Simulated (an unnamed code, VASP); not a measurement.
## KBr in VASP and in the unnamed code

```
K Br
1.0
     0.00000    3.35226    3.35226
     3.35226    0.00000    3.35226
     3.35226    3.35226    0.00000
K Br
1 1
Cartesian
  0.0000 0.0000 0.0000
  3.3523 3.3523 3.3523
```

The cell was built by a generator and needn't be a form met in nature.

Alike in both runs: functional PBE; k mesh 5 × 5 × 5; no spin polarisation.

The unnamed code relaxed the structure, and its values are those at the end. VASP's run is a single point on that final structure, the one shown.

|  | VASP | unnamed code |
| --- | --- | --- |
| version | VASP 6.6.1 | unnamed code |
| potentials or method | VASP PAW PBE potentials, release 64 (K_sv, Br) | PAW plane waves |
| plane-wave cutoff (eV) | 520 | 420 |
| occupations | fermi-dirac, width 0.1 eV | fermi-dirac |
| valence electrons in the cell | 16 | 16 |

```csv
,VASP,unnamed code,unnamed code less VASP
gap on the k mesh at the Fermi level (eV),4.31,4.31,+0.001
pressure (GPa),0.0,0.0,-0.03
```
